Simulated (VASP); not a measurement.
From VASP inputs to the unnamed code: BaO (strained rocksalt)

INCAR

```
PREC = Accurate
LASPH = .TRUE.
LCHARG = .TRUE.
SIGMA = 0.01
IBRION = -1
NSW = 0
ALGO = Normal
LELF = .TRUE.
NELM = 120
ENCUT = 520
LWAVE = .FALSE.
ISIF = 2
METAGGA = R2SCAN
NBANDS = 15
EDIFF = 1E-7
ISMEAR = 0
LREAL = .FALSE.
```

KPOINTS

```
KPOINTS created by Atomic Simulation Environment
0
Gamma
8 8 8
0 0 0
```

KPOINTS_OPT

```
special points
7
Reciprocal
0.0000000000 0.0000000000 0.0000000000 1
0.5000000000 0.0000000000 0.5000000000 1
0.6250000000 0.2500000000 0.6250000000 1
0.3750000000 0.3750000000 0.7500000000 1
0.5000000000 0.5000000000 0.5000000000 1
0.5000000000 0.2500000000 0.7500000000 1
0.0000000000 0.5000000000 0.5000000000 1
```

POSCAR

```
Ba O
 1.0000000000000000
     0.0344438548000000    2.7786671095000002    2.7786671095000002
     2.7786671095000002    0.0344438548000000    2.7786671095000002
     2.7786671095000002    2.7786671095000002    0.0344438548000000
 Ba  O
   1   1
Cartesian
  0.0000000000000000  0.0000000000000000  0.0000000000000000
  2.7958890368999989  2.7958890368999989  2.7958890368999989
```

VASP ran with the recommended PBE PAW datasets (16 valence electrons in the cell).

Q: Translate these files to an unnamed-code input.

A: 

```yaml
crystal:
  lattice:
    - [0.0344438548, 2.7786671095, 2.7786671095]
    - [2.7786671095, 0.0344438548, 2.7786671095]
    - [2.7786671095, 2.7786671095, 0.0344438548]
  atoms:
    - { symbol: Ba, position: [0.0, 0.0, 0.0] }
    - { symbol: O, position: [0.5, 0.5, 0.5] }
kpoints:
  mp_grid: { grid: [8, 8, 8] }
  band_path:
    path:
      - [0.0, 0.0, 0.0]
      - [0.5, 0.0, 0.5]
      - [0.625, 0.25, 0.625]
      - [0.375, 0.375, 0.75]
      - [0.5, 0.5, 0.5]
      - [0.5, 0.25, 0.75]
      - [0.0, 0.5, 0.5]
    npoints: 1
hamiltonian:
  xc: r2scan
scf:
  occupations: { method: fixed }
  n_extra_bands: 4
output:
  forces: true
  stress: true
  eigenvalues: true
```

Other inputs would serve too.

```csv
,VASP,unnamed code
gap between bands v and c,2.28 eV,2.34 eV
least direct gap,2.28 eV,2.34 eV
pressure,2.6 GPa,0.9 GPa
```

Each program uses its own PAW datasets. VASP's cell holds 16 valence electrons and the unnamed code's 16. The unnamed code's stress includes a Pulay correction; VASP's doesn't.

Run time: the r2SCAN single point behind this (2 atoms in its input) took 2.2 min (wall time) on one MPI rank of Intel Xeon Platinum 8488C. Command: `mpirun -np 1 vasp_std`. The host was shared with other jobs.
